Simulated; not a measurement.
All numbers below come from DFT PBE, scalar-relativistic, plane waves, PAW. All cells share a 420 eV cutoff and Γ-centred k meshes spaced at most about 0.3 Å⁻¹ (about 0.25 or finer for metals, 2π included). Collinear spin in cells that started with moments and kept them past the coarse steps, no spin elsewhere.

These are static total energies at zero pressure. All come from trial cells, and lower structures may exist.

Question: These unrelaxed guesses for La2TiF are each relaxed within their symmetry. Order them by the energy at which they end, lowest first.
1.

```
La Ti F
1.0
     4.11373    0.00000    0.00000
     0.00000    4.11373    0.00000
     0.00000    0.00000    5.34411
La Ti F
2 1 1
Direct
  0.50000 0.00000 0.37596
  0.00000 0.50000 0.37596
  0.00000 0.00000 0.79715
  0.00000 0.00000 0.15547
```

2.

```
La Ti F
1.0
     3.14233    0.00000    0.00000
     0.00000    3.14233    0.00000
     0.00000    0.00000    8.70521
La Ti F
2 1 1
Direct
  0.50000 0.50000 0.74408
  0.50000 0.50000 0.25592
  0.00000 0.00000 0.50000
  0.00000 0.00000 0.00000
```

3.

```
La Ti F
1.0
     4.25404    0.00000    0.00000
    -2.12702    3.68411    0.00000
     0.00000    0.00000    5.20863
La Ti F
2 1 1
Direct
  0.33333 0.66667 0.29965
  0.66667 0.33333 0.70035
  0.00000 0.00000 0.50000
  0.00000 0.00000 0.00000
```

Answer: 2 (ends in P4/mmm, 0 meV/atom), 3 (ends in P-3m1, 28 meV/atom), 1 (ends in P4/mmm, 177 meV/atom).

In P4/mmm at 23.5 Å³/atom an odd number of electrons in the primitive cell allows no gap without spin; a larger cell or a magnetic state could open one. Another magnetic order may lie lower. Cells relaxed within their symmetry can be saddle points. Some candidate types were left out of the draw beforehand, so a known form may be missing.

Time and hardware: 3 of the runs behind this (PBE cell relaxation; inputs of 4 atoms) took 91 s to 9.5 min of wall time each, on one thread of Arm Neoverse V2. Launch command: `dft run input.yaml --threads 1 --pin off --max-ram 2560MiB --backend cpu --events-out ev --progress --plain --runs-dir out`. The hosts were shared, so the times are rough. The program was a development build.
